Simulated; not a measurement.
# BaMn2P2 (I4/mmm): equation of state

Computed with an electronic-structure code (DFT PBE, scalar-relativistic, plane waves, PAW, unless a step's input says otherwise).

These runs use a low cutoff (300 eV) and a coarse mesh on purpose, to show what cheap settings give: their numbers aren't properties of the material.

**1. The starting structure**

It takes space group I4/mmm (No. 139, tetragonal). The conventional cell has a = 3.950 Å, b = 3.950 Å, c = 12.875 Å, α = 90.00°, β = 90.00°, γ = 90.00°. Ba (site symmetry 4/mmm) has 8 P at 3.38 Å and 8 Mn at 3.78 Å as nearest neighbours. Mn (site symmetry -4m2) is surrounded by 4 P at 2.37 Å. P (site symmetry 4mm) has 4 Mn at 2.37 Å and 4 Ba at 3.38 Å as nearest neighbours.

Coordinates:

```cif
data_structure
_symmetry_space_group_name_H-M 'P 1'
_symmetry_Int_Tables_number 1
_cell_length_a 7.0174
_cell_length_b 7.0174
_cell_length_c 7.0174
_cell_angle_alpha 147.310
_cell_angle_beta 147.310
_cell_angle_gamma 46.905
_cell_volume 100.43
loop_
_atom_site_label
_atom_site_type_symbol
_atom_site_fract_x
_atom_site_fract_y
_atom_site_fract_z
_atom_site_occupancy
Ba1 Ba 0.00000 0.00000 0.00000 1
Mn1 Mn 0.75000 0.25000 0.50000 1
Mn2 Mn 0.25000 0.75000 0.50000 1
P1 P 0.35156 0.35156 0.00000 1
P2 P 0.64844 0.64844 0.00000 1
```

An earlier run at PBE left this cell at 20.086 Å³/atom and 0.02 GPa (6×6×6 mesh). The large moments point both ways and cancel.

Volume factors to run: 0.980, 1.020, 0.960, 1.040.

**2. Scaling the volume by 0.980**

input.yaml reads:

```yaml
crystal:
  lattice:
    - [-1.9615918532, 1.9615918532, 6.3944536069]
    - [1.9615918532, -1.9615918532, 6.3944536069]
    - [1.9615918532, 1.9615918532, -6.3944536069]
  atoms:
    - { symbol: Ba, position: [0.0, 0.0, 0.0] }
    - { symbol: Mn, position: [0.75, 0.25, 0.5], spin: 3.22 }
    - { symbol: Mn, position: [0.25, 0.75, 0.5], spin: -3.22 }
    - { symbol: P, position: [0.3515572863, 0.3515572863, 0.0] }
    - { symbol: P, position: [0.6484427137, 0.6484427137, 0.0] }
basis:
  ecutwfc: 300
  ecutrho_ratio: 4
kpoints:
  mp_grid: { grid: [6, 6, 6] }
hamiltonian:
  xc: pbe
scf:
  occupations: { method: gaussian, width: 0.05 }
output:
  forces: true
  stress: true
  eigenvalues: true
  populations: true
magnetization:
  spin_polarized: true
relax:
  f_tol: 0.01
  max_steps: 40
  cell: { stress_tol: 0.1, fix: [volume] }
```

Started as:

```sh
> dft run input.yaml --threads 2 --pin off --max-ram 5120MiB --backend cpu --events-out ev --progress --plain --runs-dir out
```

What time and memory should one allow on 2 threads of Intel Xeon 6975P-C (Granite Rapids), shared host?

About 18 s, with a peak of 0.48 GiB.
